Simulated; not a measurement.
The elements of this relaxed trial crystal are hidden behind letters.

```
lattice vectors (Å)
   3.9429    0.0000    0.0000
   0.0000    3.9429    0.0000
   0.0000    0.0000    3.9429
fractional positions
X 0.0000 0.5000 0.0000
X 0.0000 0.0000 0.5000
X 0.5000 0.0000 0.0000
Z 0.5000 0.0000 0.5000
Z 0.5000 0.5000 0.0000
Z 0.0000 0.5000 0.5000
```

Computed with DFT PBE, scalar-relativistic, plane waves, PAW. Plane waves to 420 eV, a 6×6×6 mesh through Γ for the 6-atom cell and 0.02 eV Gaussian smearing; no spin polarisation.

```
Space group                              : Pm-3m (No. 221)
Conventional cell                        : a = 3.943 Å
Volume per atom                          : 10.22 Å³
Density                                  : 2.11 g/cm³
Energy over the elements                 : −2.483 eV/atom
Gap on the 6×6×6 mesh of the 6-atom cell : 3.36 eV
```

Energies are uncorrected and count from the elements' standard states at the same level.

Question: X is an s-block element of period 2 and Z is a p-block element of period 2. Which elements are they?

Answer: X = Li, Z = F, so the formula is LiF. Density times volume gives a mean mass of 2.11 × 10.22/1.6605 = 13.0 u per atom, and this set has 13.0 u. Among the elements that the hints allow, noble gases aside, only these give it. Around Li lie 4 F at 1.97 Å; F is surrounded by 4 Li at 1.97 Å.

Kohn–Sham gaps at this level usually fall short of measured ones. Symmetry constrained the relaxation, so the result can be a saddle point. Another cell of LiF relaxed alike, in Pa-3, lies 0.38 eV/atom lower, so this cell isn't the stable form at this level.

Wall-clock times, where recorded: PBE single point (6 atoms), 0.64 s; PBE cell relaxation (3 runs, 6 to 16 atoms), 2.1 to 19 s each. They ran on one thread of Intel Xeon 6975P-C (Granite Rapids) or Intel Xeon Platinum 8488C (Sapphire Rapids). Launch command of the longest: `dft run input.yaml --threads 1 --pin off --max-ram 2560MiB --backend cpu --events-out ev --progress --plain --runs-dir out`. This isn't a like-for-like benchmark. The hosts were shared, so the times are rough. The program was a development build.
